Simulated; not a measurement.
Method: DFT PBE, scalar-relativistic, plane waves, PAW. Settings: cutoff 420 eV, Γ-centred meshes spaced at most about 0.3 Å⁻¹, and about 0.25 Å⁻¹ or finer for metals (2π included), Gaussian smearing. No spin polarisation in the final relaxations.

Each of these unrelaxed guesses is relaxed in cell and atoms within its symmetry. A guess keeps its type if space group and coordination stay and the shape of the cell changes little (axis ratios within about 15 %, angles within 6°); the volume may change.

1. SnGe5

```cif
data_structure
_symmetry_space_group_name_H-M 'F-43m'
_symmetry_Int_Tables_number 216
_cell_length_a 8.0470
_cell_length_b 8.0470
_cell_length_c 8.0470
_cell_angle_alpha 90.000
_cell_angle_beta 90.000
_cell_angle_gamma 90.000
_cell_volume 521.07
loop_
_atom_site_label
_atom_site_type_symbol
_atom_site_symmetry_multiplicity
_atom_site_Wyckoff_symbol
_atom_site_fract_x
_atom_site_fract_y
_atom_site_fract_z
_atom_site_occupancy
Sn1 Sn 4 d 0.25000 0.25000 0.75000 1
Ge1 Ge 16 e 0.37576 0.37576 0.12424 1
Ge2 Ge 4 b 0.50000 0.00000 0.00000 1
```

2. Sn3SeS2

```cif
data_structure
_symmetry_space_group_name_H-M 'P-3m1'
_symmetry_Int_Tables_number 164
_cell_length_a 4.2224
_cell_length_b 4.2224
_cell_length_c 10.3426
_cell_angle_alpha 90.000
_cell_angle_beta 90.000
_cell_angle_gamma 120.000
_cell_volume 159.69
loop_
_atom_site_label
_atom_site_type_symbol
_atom_site_symmetry_multiplicity
_atom_site_Wyckoff_symbol
_atom_site_fract_x
_atom_site_fract_y
_atom_site_fract_z
_atom_site_occupancy
Sn1 Sn 1 a 0.00000 0.00000 0.00000 1
Sn2 Sn 2 d 0.33333 0.66667 0.66667 1
Se1 Se 1 b 0.00000 0.00000 0.50000 1
S1 S 2 d 0.66667 0.33333 0.83333 1
```

3. Ca2ZrN3

```cif
data_structure
_symmetry_space_group_name_H-M 'P-3m1'
_symmetry_Int_Tables_number 164
_cell_length_a 4.0653
_cell_length_b 4.0653
_cell_length_c 7.8848
_cell_angle_alpha 90.000
_cell_angle_beta 90.000
_cell_angle_gamma 120.000
_cell_volume 112.85
loop_
_atom_site_label
_atom_site_type_symbol
_atom_site_symmetry_multiplicity
_atom_site_Wyckoff_symbol
_atom_site_fract_x
_atom_site_fract_y
_atom_site_fract_z
_atom_site_occupancy
Ca1 Ca 2 d 0.33333 0.66667 0.59426 1
Zr1 Zr 1 b 0.00000 0.00000 0.50000 1
N1 N 1 a 0.00000 0.00000 0.00000 1
N2 N 2 d 0.33333 0.66667 0.01647 1
```

4. CuW

```cif
data_structure
_symmetry_space_group_name_H-M 'P4/mmm'
_symmetry_Int_Tables_number 123
_cell_length_a 2.8056
_cell_length_b 2.8056
_cell_length_c 3.8409
_cell_angle_alpha 90.000
_cell_angle_beta 90.000
_cell_angle_gamma 90.000
_cell_volume 30.23
loop_
_atom_site_label
_atom_site_type_symbol
_atom_site_symmetry_multiplicity
_atom_site_Wyckoff_symbol
_atom_site_fract_x
_atom_site_fract_y
_atom_site_fract_z
_atom_site_occupancy
Cu1 Cu 1 a 0.00000 0.00000 0.00000 1
W1 W 1 d 0.50000 0.50000 0.50000 1
```

Problem. Which keep their type?

Solution. Guesses 1, 2 and 4 keep their type.

```json
{"guess": "1", "kept": "yes", "start group": "F-43m", "end group": "F-43m", "V start (Å³/atom)": "21.7", "V end": "21.3", "b/a and c/a, end over start": "1.00, 1.00", "nearest neighbours start": "Ge 6/16, Sn 16", "nearest neighbours end": "Ge 6/16, Sn 16"}
{"guess": "2", "kept": "yes", "start group": "P-3m1", "end group": "P-3m1", "V start (Å³/atom)": "26.6", "V end": "25.9", "b/a and c/a, end over start": "1.00, 1.00", "nearest neighbours start": "S 6, Se 6, Sn 6", "nearest neighbours end": "S 6, Se 6, Sn 6"}
{"guess": "3", "kept": "no", "start group": "P-3m1", "end group": "P-3m1", "V start (Å³/atom)": "18.8", "V end": "14.0", "b/a and c/a, end over start": "1.00, 1.33", "nearest neighbours start": "Ca 6, N 6, Zr 6", "nearest neighbours end": "Ca 6, N 6, Zr 6"}
{"guess": "4", "kept": "yes", "start group": "P4/mmm", "end group": "P4/mmm", "V start (Å³/atom)": "15.1", "V end": "14.1", "b/a and c/a, end over start": "1.00, 1.10", "nearest neighbours start": "Cu 12, W 12", "nearest neighbours end": "Cu 12, W 12"}
```

Neighbours count within 15 % of an atom's shortest distance; end groups are read at 0.02 Å (0.05 Å in metals).

Spin–orbit coupling, which can matter for W, is left out. Cells relaxed within their symmetry can be saddle points.

In counts of neighbours, a slash parts the counts of unlike sites.

Timing: 4 of the runs behind this (PBE cell relaxation; inputs of 2 to 6 atoms) needed 58 s to 2.2 min of wall time each, on one thread of Intel Xeon Platinum 8259CL (Skylake/Cascade Lake) or Intel Xeon Platinum 8488C (Sapphire Rapids). Launch command: `dft run input.yaml --threads 1 --pin off --max-ram 2560MiB --backend cpu --events-out ev --progress --plain --runs-dir out`. The hosts were shared with other jobs. The program was a development build.
